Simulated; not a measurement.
Computed with an electronic-structure code, DFT PBE, scalar-relativistic, plane waves, PAW. All cells share a 420 eV cutoff and Γ-centred k meshes spaced at most about 0.3 Å⁻¹ (about 0.25 or finer for metals, 2π included). No spin polarisation.

All energies are static (0 K, no zero-point motion).

Two relaxed structures of Ti2TeAs4:

A.

```
CELL_PARAMETERS angstrom
6.74605 -1.82523 0.00000
6.74605 1.82523 0.00000
-3.15703 0.00000 6.57380
ATOMIC_POSITIONS crystal
Ti 0.23515 0.23515 0.18423
Ti 0.76485 0.76485 0.81577
Te 0.00000 0.00000 0.00000
As 0.87092 0.87092 0.21617
As 0.32349 0.32349 0.58895
As 0.12908 0.12908 0.78383
As 0.67651 0.67651 0.41106
```

B.

```
CELL_PARAMETERS angstrom
0.00000 5.54054 5.54054
5.54054 0.00000 5.54054
5.54054 5.54054 0.00000
ATOMIC_POSITIONS crystal
Ti 0.12500 0.12500 0.12500
Ti 0.12500 0.62500 0.12500
Ti 0.62500 0.12500 0.12500
Ti 0.12500 0.12500 0.62500
Te 0.50000 0.50000 0.50000
Te 0.75000 0.75000 0.75000
As 0.92557 0.35814 0.35814
As 0.35814 0.35814 0.92557
As 0.35814 0.92557 0.35814
As 0.35814 0.35814 0.35814
As 0.89186 0.32443 0.89186
As 0.89186 0.89186 0.32443
As 0.89186 0.89186 0.89186
As 0.32443 0.89186 0.89186
```

Problem. Which form is favoured at zero pressure, and by what margin per atom?

Solution. A is lower, by 61 meV/atom. A has space group C2/m (No. 12), 23.1 Å³/atom and no gap on its mesh; B has the spinel type, space group Fd-3m (No. 227), 24.3 Å³/atom and no gap. The shortest distance is 2.52 Å (Ti–As) in A and 2.60 Å (Ti–As) in B. A holds As–As chains (shortest 2.59 Å); in B the shortest As–As distance is 3.39 Å. The denser one is the lower, and pressure would at first widen the difference. In A, around Ti lie 6 As at 2.52–2.80 Å and 1 Te at 2.86 Å; Te has 2 As at 2.81 Å, 2 Ti at 2.86 Å, 4 As at 3.44 Å and 2 Te at 3.65 Å; around As on its first site lie 3 Ti at 2.52–2.64 Å and 1 Te at 2.81 Å; 1 more site not described. In B, Ti has 6 As at 2.60 Å; around Te lie 4 As at 2.72 Å; As has 3 Ti at 2.60 Å and 1 Te at 2.72 Å. Both come from invented guesses. The lowest form computed isn't among them: it has space group P-4m2 (No. 115), 20.0 Å³/atom and lies 6 meV/atom below the best shown.

Spin–orbit coupling, which can matter for Te, is left out. Cells relaxed within their symmetry can be saddle points. Some candidate types were left out of the draw beforehand, so a known form may be missing.
